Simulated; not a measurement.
## Relaxing Na2Au

These are results of an electronic-structure code, DFT PBE, scalar-relativistic, plane waves, PAW, not measurements. Cutoff 420 eV, Γ-centred k mesh, Gaussian smearing, no spin polarisation in the final step.

Na2Au was placed on the AlB2 structure type (P6/mmm, No. 191), with Au in place of Al, Na in place of B, at a guessed volume.

```yaml
crystal:
  lattice:
    - [4.28584, 0.00000, 0.00000]
    - [-2.14292, 3.71164, 0.00000]
    - [0.00000, 0.00000, 4.62756]
  atoms:
    - { symbol: Na, position: [0.33333, 0.66667, 0.50000] }
    - { symbol: Na, position: [0.66667, 0.33333, 0.50000] }
    - { symbol: Au, position: [0.00000, 0.00000, 0.00000] }
```

Cell and atoms relax at zero pressure; the relaxation can't lower the symmetry of the start.

Energies over the elements count from the elements' standard structures at the same level, with no empirical corrections.

(1) Describe the relaxed structure.

(2) What are its volume, energy, density and gap?

## Answers

(1) It keeps P6/mmm (No. 191), but not the shape of the type it started on. Conventional cell: a = 5.065 Å, c = 2.981 Å. Around Na lie 5 Na at 2.92–2.98 Å and 6 Au at 3.28 Å; around Au lie 2 Au at 2.98 Å and 12 Na at 3.28 Å.

```xyz
3
Lattice="5.0649 0.0000 0.0000 -2.5325 4.3863 0.0000 0.0000 0.0000 2.9806" Properties=species:S:1:pos:R:3 pbc="T T T"
Na    0.0000    2.9242    1.4903
Na    2.5325    1.4621    1.4903
Au    0.0000    0.0000    0.0000
```

(2) The volume per atom is 22.07 Å³ and the density is 6.09 g/cm³. The energy over the elements is -0.20 eV/atom. The gap on the 12×12×16 mesh is 0 eV (a metal).

The final run used a 12×12×16 mesh on its 3-atom cell and 0.10 eV smearing. For metals, differences of a few meV/atom aren't resolved. Spin–orbit coupling is left out. A structure relaxed within its symmetry needn't be a true minimum.

Cost: 3 runs of about 3.2 core-minutes in all, on Intel Xeon Platinum 8375C (Ice Lake) (shared hosts).